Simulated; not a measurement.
# Calculated ⁹¹Zr nuclear quadrupole resonance for ZrO2

Cell: a structure deposited in the COD (listed for 1.5 GPa), its atoms then relaxed with PBE in this cell.

Space group P2_1/c (No. 14); a = 5.1200, b = 5.2160, c = 5.2810 Å, β = 99.01°.

| site | Wyckoff | site symmetry | x | y | z |
| --- | --- | --- | --- | --- | --- |
| Zr | 4e | 1 | 0.2770 | 0.0416 | 0.2098 |
| O5 | 4e | 1 | 0.0753 | 0.3456 | 0.3334 |
| O9 | 4e | 1 | 0.4467 | 0.7588 | 0.4812 |

One atom of each set is listed.

Level of theory: DFT, PBE, plane waves and PAW (field gradients read without the response of the frozen cores, which leaves them typically 4 to 6 % off), with spin–orbit coupling, 420 eV cutoff, Γ-centred 4×4×4 k-points, Fermi–Dirac smearing 0.02 eV.

⁹¹Zr: I = 5/2, Q = -176.0 mb (year-2017 value). Static lattice, zero field.

Task: The simulated lines lie at 4.02, 7.61 MHz. What are |C_Q|, η and |V_zz| at Zr?

Result: For I = 5/2 and η = 0 the lines are 3|C_Q|/20 and twice that; η pulls their ratio below 2. Here |C_Q| = 25.6 MHz, η = 0.21 and |V_zz| = 6.02 × 10²¹ V/m². The calculation gives V_zz positive; the lines don't show the sign. The site has 7 O at 2.05–2.24 Å.

At this cell the PBE pressure is 6 GPa, so with PBE the cell would grow if it were relaxed.

The run took 2 min of wall time (2 min of CPU time) and 1.2 GiB at its peak, on 1 thread of Intel Xeon Platinum 8375C CPU @ 2.90GHz (Ice Lake) (x86_64; 16 cores open to the job, memory cap 3.0 GiB, no GPU), a shared host with a load of 0.6 a core.
